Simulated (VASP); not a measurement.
# KI (Fm-3m) in VASP: a series of runs

KI is run at these levels: PBE-based screened hybrid with 25 % exact exchange, PBE-based screened hybrid with 35 % exact exchange; tasks: single point.

All numbers are computed with VASP 6.6.1; they aren't measurements. Logs are shortened: lines on timing, memory, paths and dates and some standing lists are left out, and cuts for length are marked.

**Measured values to compare with.**

From a printed reference work, monograph, for a bulk crystal of KI: band gap 6.32 eV.

The results are compared with them further down.

## (1) The cell of the first run

Symmetry: Fm-3m, No. 225, cubic system. The conventional cell has a = 7.066 Å, b = 7.066 Å, c = 7.066 Å, α = 90.00°, β = 90.00°, γ = 90.00°. I (site symmetry m-3m) has 6 K at 3.53 Å within 4.6 Å. Within 4.6 Å of K (site symmetry m-3m) lie 6 I at 3.53 Å.

## (2) Single point, PBE-based screened hybrid with 25 % exact exchange

File POSCAR:

```
KI
1.0
    0.0000000000      3.5327750000      3.5327750000
    3.5327750000      0.0000000000      3.5327750000
    3.5327750000      3.5327750000      0.0000000000
I K
1 1
Direct
    0.5000000000      0.5000000000      0.5000000000
    0.0000000000      0.0000000000      0.0000000000
```

File INCAR.step1:

```
SYSTEM = KI
ALGO = Normal
EDIFF = 1E-5
ENCUT = 520
GGA = PE
ISIF = 2
ISMEAR = -1
LASPH = .True.
LREAL = .False.
LWAVE = .True.
NBANDS = 15
NELM = 80
PREC = Accurate
SIGMA = 0.05
```

File INCAR.step2:

```
SYSTEM = KI
AEXX = 0.25
ALGO = Normal
EDIFF = 1E-6
ENCUT = 520
GGA = PE
HFSCREEN = 0.2078699
ISIF = 2
ISMEAR = -1
ISTART = 1
LASPH = .True.
LCHARG = .True.
LELF = .True.
LHFCALC = .True.
LREAL = .False.
LVHAR = .True.
LWAVE = .False.
NBANDS = 15
NELM = 80
PREC = Accurate
PRECFOCK = Normal
SIGMA = 0.05
```

File KPOINTS:

```
k-points
0
Gamma
  4 4 4
  0 0 0
```

Potentials or basis: VASP PAW PBE potentials, release 64 (I, K_sv).

Run with:

```console
> cat potpaw_PBE.64/I/POTCAR potpaw_PBE.64/K_sv/POTCAR > POTCAR
> cp INCAR.step1 INCAR
> mpirun -np 1 vasp_std > vasp.out
> cp INCAR.step2 INCAR
> mpirun -np 1 vasp_std > vasp.out
```

OUTCAR:

```text
SYSTEM = KI
   AEXX = 0.25
   EDIFF = 1E-6
   ENCUT = 520
   GGA = PE
   HFSCREEN = 0.2078699
   ISIF = 2
   ISMEAR = -1
   ISTART = 1
   LASPH = .True.
   LHFCALC = .True.
   LREAL = .False.
   NELM = 80
   PREC = Accurate
   PRECFOCK = Normal

 ion  position               nearest neighbor table
   1  0.500  0.500  0.500-   2 3.53   2 3.53   2 3.53   2 3.53   2 3.53   2 3.53
   2  0.000  0.000  0.000-   1 3.53   1 3.53   1 3.53   1 3.53   1 3.53   1 3.53

  LATTYP: Found a face centered cubic cell.
 ALAT       =     7.0655500000

  Lattice vectors:

 A1 = (   0.0000000000,   3.5327750000,   3.5327750000)
 A2 = (   3.5327750000,   0.0000000000,   3.5327750000)
 A3 = (   3.5327750000,   3.5327750000,   0.0000000000)

Analysis of symmetry for initial positions (statically):
=====================================================================
 Subroutine PRICEL returns:
 Original cell was already a primitive cell.

 Routine SETGRP: Setting up the symmetry group for a
 face centered cubic supercell.

 Subroutine GETGRP returns: Found 48 space group operations
 (whereof 48 operations were pure point group operations)
 out of a pool of 48 trial point group operations.

The static configuration has the point symmetry O_h .

Analysis of symmetry for dynamics (positions and initial velocities):
=====================================================================
 Subroutine PRICEL returns:
 Original cell was already a primitive cell.

 Routine SETGRP: Setting up the symmetry group for a
 face centered cubic supercell.

 Subroutine GETGRP returns: Found 48 space group operations
 (whereof 48 operations were pure point group operations)
 out of a pool of 48 trial point group operations.

The dynamic configuration has the point symmetry O_h .

 Subroutine INISYM returns: Found 48 space group operations
 (whereof 48 operations are pure point group operations),
 and found     1 'primitive' translations

----------------------------------------------------------------------------------------

                                     Primitive cell

  volume of cell :      88.1816

  direct lattice vectors                    reciprocal lattice vectors
     0.000000000  3.532775000  3.532775000    -0.141531799  0.141531799  0.141531799
     3.532775000  0.000000000  3.532775000     0.141531799 -0.141531799  0.141531799
     3.532775000  3.532775000  0.000000000     0.141531799  0.141531799 -0.141531799

  length of vectors
     4.996098318  4.996098318  4.996098318     0.245140266  0.245140266  0.245140266

  position of ions in fractional coordinates (direct lattice)
     0.500000000  0.500000000  0.500000000
     0.000000000  0.000000000  0.000000000

  ion indices of the primitive-cell ions
   primitive index   ion index
                 1           1
                 2           2

----------------------------------------------------------------------------------------

 KPOINTS: k-points

Automatic generation of k-mesh.
 Grid dimensions read from file:
 generate k-points for:    4    4    4

 Generating k-lattice:

  Cartesian coordinates                     Fractional coordinates (reciprocal lattice)
    -0.035382950  0.035382950  0.035382950     0.250000000  0.000000000  0.000000000
     0.035382950 -0.035382950  0.035382950     0.000000000  0.250000000  0.000000000
     0.035382950  0.035382950 -0.035382950     0.000000000  0.000000000  0.250000000

  Length of vectors
     0.061285067  0.061285067  0.061285067

  Shift w.r.t. Gamma in fractional coordinates (k-lattice)
     0.000000000  0.000000000  0.000000000

 Subroutine IBZKPT returns following result:
 ===========================================

 Found      8 irreducible k-points:

 Following reciprocal coordinates:
            Coordinates               Weight
  0.000000  0.000000  0.000000      1.000000
  0.250000  0.000000  0.000000      8.000000
  0.500000  0.000000  0.000000      4.000000
  0.250000  0.250000  0.000000      6.000000
  0.500000  0.250000  0.000000     24.000000
 -0.250000  0.250000  0.000000     12.000000
  0.500000  0.500000  0.000000      3.000000
 -0.250000  0.500000  0.250000      6.000000
   k-points           NKPTS =      8   k-points in BZ     NKDIM =     64   number of bands    NBANDS=     15
   number of dos      NEDOS =    301   number of ions     NIONS =      2
   total plane-waves  NPLWV =  64000
   dimension x,y,z NGX =    40 NGY =   40 NGZ =   40
   dimension x,y,z NGXF=    80 NGYF=   80 NGZF=   80
   ions per type =               1   1
   NGX,Y,Z   is equivalent  to a cutoff of  13.31, 13.31, 13.31 a.u.
   NGXF,Y,Z  is equivalent  to a cutoff of  26.62, 26.62, 26.62 a.u.
 SYSTEM =  KI
   PREC   = accura    normal or accurate (medium, high low for compatibility)
   ISTART =      1    job   : 0-new  1-cont  2-samecut
   ICHARG =      0    charge: 1-file 2-atom 10-const
   ISPIN  =      1    spin polarized calculation?
   LNONCOLLINEAR =      F non collinear calculations
   LSORBIT =      F    spin-orbit coupling
   LASPH  =      T    aspherical Exc in radial PAW
   ENCUT  =  520.0 eV  38.22 Ry    6.18 a.u.   9.29  9.29  9.29*2*pi/ulx,y,z
   NELM   =     80;   NELMIN=  2; NELMDL=  0     # of ELM steps
   EDIFF  = 0.1E-05   stopping-criterion for ELM
   LREAL  =      F    real-space projection
   EDIFFG = 0.1E-04   stopping-criterion for IOM
   NSW    =      0    number of steps for IOM
   IBRION =     -1    ionic relax: 0-MD 1-quasi-New 2-CG
   NFREE  =      0    steps in history (QN), initial steepest desc. (CG)
   ISIF   =      2    stress and relaxation
   ISYM   =      3    0-nonsym 1-usesym 2-fastsym
   POTIM  = 0.5000    time-step for ionic-motion
   TEBEG  =    0.0;   TEEND  =   0.0 temperature during run
   PSTRESS=    0.0 pullay stress
   NELECT =      16.0000    total number of electrons
   NUPDOWN=      -1.0000    fix difference up-down
   EMIN   =  10.00;   EMAX   =-10.00  energy-range for DOS
   EFERMI =   0.00;   METHOD = LEGACY
   ISMEAR =    -1;   SIGMA  =   0.05  broadening in eV -4-tet -1-fermi 0-gaus
   EFERMI_NEDOS =   21; number of points for ismear=-14 and -15
   IALGO  =     38    algorithm
   IMIX   =      1    mixing-type and parameters
     AMIX     =   0.40;   BMIX     =  1.00
     AMIX_MAG =   1.60;   BMIX_MAG =  1.00
  volume/ion in A,a.u.               =      44.09       297.54
  Fermi-wavevector in a.u.,A,eV,Ry     =   0.926806  1.751409 11.686988  0.858969
  Thomas-Fermi vector in A             =   2.052808
   LORBIT       =      0    0 simple, 1 ext, 2 COOP (PROOUT), +10 PAW based schemes
   GGA     = PE    functional components
   LHFCALC =     T    Hartree Fock is set to
   PRECFOCK=normal    Normal, Fast or Accurate (Low or Medium for compatibility)
   ENCUT4O =  -1.0   cutoff for four orbital integrals eV
   NKREDX  =     1    reduce k-point grid by
   NKREDY  =     1    reduce k-point grid by
   NKREDZ  =     1    reduce k-point grid by
   AEXX    =    0.2500 exact exchange contribution
   HFSCREEN=    0.2079 screening length (either q_TF or 0.3 A-1)
   HFSCREENC=   0.2079 screening length for correlation (either q_TF or 0.3 A-1)
   ENCUTFOCK=  -1.0 apply spherical cutoff to Coloumb kernel
   IVDW    =     0    specifies the selected vdW correction
   LEPSILON=     F    determine dielectric tensor
   LRPA    =     F    only Hartree local field effects (RPA)
 non-spin polarized calculation
  energy-cutoff  :      520.00
  volume of cell :       88.18
 maximum number of plane-waves:      2421
 NGX is ok and might be reduce to    40

 number of electron      15.9999999 magnetization

 Free energy of the ion-electron system (eV)
  ---------------------------------------------------
  ext. energy  EPLUGINS =         0.00000000
  ---------------------------------------------------
  free energy    TOTEN  =        -6.40036933 eV

  energy without entropy =       -6.40036933  energy(sigma->0) =       -6.40036933

 E-fermi :  -0.0754     XC(G=0):  -6.0430

 val. band max:       -1.1443998637   @ k =   0.0000   0.0000   0.0000
 cond. band min:       3.8099050975   @ k =   0.0000   0.0000   0.0000
 fundamental gap:      4.9543049612
 Fermi energy:        -0.0753877336

 k-point     1 :       0.0000    0.0000    0.0000
  band No.  band energies     occupation
      1     -31.9722      2.00000
      2     -14.1053      2.00000
      3     -14.1053      2.00000
      4     -14.1053      2.00000
      5     -12.5360      2.00000
      6      -1.1444      2.00000
      7      -1.1444      2.00000
      8      -1.1444      2.00000
      9       3.8099      0.00000
     10       6.4992      0.00000
     11       6.4992      0.00000
     12       6.4992      0.00000
     13       7.3356      0.00000
     14       7.3356      0.00000
     15       9.6593      0.00000

 k-point     2 :       0.2500    0.0000    0.0000
  band No.  band energies     occupation
      1     -31.9711      2.00000
      2     -14.1920      2.00000
      3     -14.1059      2.00000
      4     -14.1059      2.00000
      5     -12.3738      2.00000
      6      -1.9302      2.00000
      7      -1.3256      2.00000
      8      -1.3256      2.00000
      9       4.9179      0.00000
     10       6.5266      0.00000
     11       7.1390      0.00000
     12       7.1390      0.00000
     13       8.0485      0.00000
     14       8.0485      0.00000
     15      10.5295      0.00000

 k-point     3 :       0.5000    0.0000    0.0000
  band No.  band energies     occupation
      1     -31.9701      2.00000
      2     -14.2666      2.00000
      3     -14.1064      2.00000
      4     -14.1064      2.00000
      5     -12.2204      2.00000
      6      -2.5350      2.00000
      7      -1.4921      2.00000
      8      -1.4921      2.00000
      9       5.3478      0.00000
     10       7.7702      0.00000
     11       8.0975      0.00000
     12       8.0975      0.00000
     13       8.9848      0.00000
     14       8.9848      0.00000
     15       9.5210      0.00000

 k-point     4 :       0.2500    0.2500    0.0000
  band No.  band energies     occupation
      1     -31.9708      2.00000
      2     -14.1678      2.00000
      3     -14.1148      2.00000
      4     -14.1148      2.00000
      5     -12.3846      2.00000
      6      -1.9575      2.00000
      7      -1.3631      2.00000
      8      -1.3631      2.00000
      9       5.1949      0.00000
     10       5.4258      0.00000
     11       7.7652      0.00000
     12       7.9820      0.00000
     13       7.9820      0.00000
     14       8.1024      0.00000
     15      10.5939      0.00000

 k-point     5 :       0.5000    0.2500    0.0000
  band No.  band energies     occupation
      1     -31.9697      2.00000
      2     -14.2034      2.00000
      3     -14.1243      2.00000
      4     -14.1155      2.00000
      5     -12.2922      2.00000
      6      -2.2335      2.00000
      7      -1.7161      2.00000
      8      -1.5165      2.00000
      9       5.5465      0.00000
     10       6.6728      0.00000
     11       7.2883      0.00000
     12       8.3771      0.00000
     13       8.9532      0.00000
     14       9.4032      0.00000
     15      10.1600      0.00000

 k-point     6 :      -0.2500    0.2500    0.0000
  band No.  band energies     occupation
      1     -31.9701      2.00000
      2     -14.2170      2.00000
      3     -14.1264      2.00000
      4     -14.1066      2.00000
      5     -12.2808      2.00000
      6      -2.2190      2.00000
      7      -1.6735      2.00000
      8      -1.4828      2.00000
      9       6.0599      0.00000
     10       6.4488      0.00000
     11       7.2021      0.00000
     12       7.8163      0.00000
     13       8.8335      0.00000
     14       8.9611      0.00000
     15      10.1083      0.00000

 k-point     7 :       0.5000    0.5000    0.0000
  band No.  band energies     occupation
      1     -31.9693      2.00000
      2     -14.1525      2.00000
      3     -14.1244      2.00000
      4     -14.1244      2.00000
      5     -12.3687      2.00000
      6      -2.2137      2.00000
      7      -1.5395      2.00000
      8      -1.5395      2.00000
      9       4.7947      0.00000
     10       5.6931      0.00000
     11       8.3312      0.00000
     12       8.7700      0.00000
     13       9.0284      0.00000
     14      10.0316      0.00000
     15      10.0316      0.00000

 k-point     8 :      -0.2500    0.5000    0.2500
  band No.  band energies     occupation
      1     -31.9693      2.00000
      2     -14.1601      2.00000
      3     -14.1383      2.00000
      4     -14.1383      2.00000
      5     -12.3032      2.00000
      6      -1.9198      2.00000
      7      -1.9198      2.00000
      8      -1.7709      2.00000
      9       6.3963      0.00000
     10       6.3963      0.00000
     11       6.6171      0.00000
     12       8.2974      0.00000
     13       9.0028      0.00000
     14      10.0807      0.00000
     15      10.4694      0.00000

------------------------ aborting loop because EDIFF is reached ----------------------------------------

  FORCE on cell =-STRESS in cart. coord.  units (eV):
  Direction    XX          YY          ZZ          XY          YZ          ZX
  --------------------------------------------------------------------------------------
  -------------------------------------------------------------------------------------
  Total        0.2267698      0.2267698      0.2267698      0.0000000      0.0000000      0.0000000
  in kB        4.1201967      4.1201967      4.1201967      0.0000000      0.0000000      0.0000000
  external PRESSURE =       4.1201967 kB  Pullay stress =       0.0000000 kB

 VOLUME and BASIS-vectors are now :
 -----------------------------------------------------------------------------
  energy-cutoff  :      520.00
  volume of cell :       88.18
      direct lattice vectors                 reciprocal lattice vectors
     0.000000000  3.532775000  3.532775000    -0.141531799  0.141531799  0.141531799
     3.532775000  0.000000000  3.532775000     0.141531799 -0.141531799  0.141531799
     3.532775000  3.532775000  0.000000000     0.141531799  0.141531799 -0.141531799

 POSITION                                       TOTAL-FORCE (eV/Angst)
 -----------------------------------------------------------------------------------
      3.53277      3.53277      3.53277         0.000000     -0.000000      0.000000
      0.00000      0.00000      0.00000        -0.000000      0.000000     -0.000000
 -----------------------------------------------------------------------------------
    total drift:                                0.000000      0.000000      0.000000

  FREE ENERGIE OF THE ION-ELECTRON SYSTEM (eV)
  ---------------------------------------------------
  free  energy   TOTEN  =        -6.4003693290 eV

  energy  without entropy=       -6.4003693289  energy(sigma->0) =       -6.40036933
```

Run time: 17 min. Hardware: 1 thread of Intel Xeon Platinum 8259CL at 2.50GHz (Skylake/Cascade Lake), shared host; peak memory 0.35 GiB.

Results:

```yaml
Free_energy: -6.4004 eV
Pressure: 0.4 GPa
Band_gap_on_the_k_mesh: 4.95 eV
```

Caveat: the PAW data sets were made with another functional, which shifts forces and pressure a little; spin-orbit coupling is left out, which moves the levels of the heavy elements.

[end of part 1 of 2]
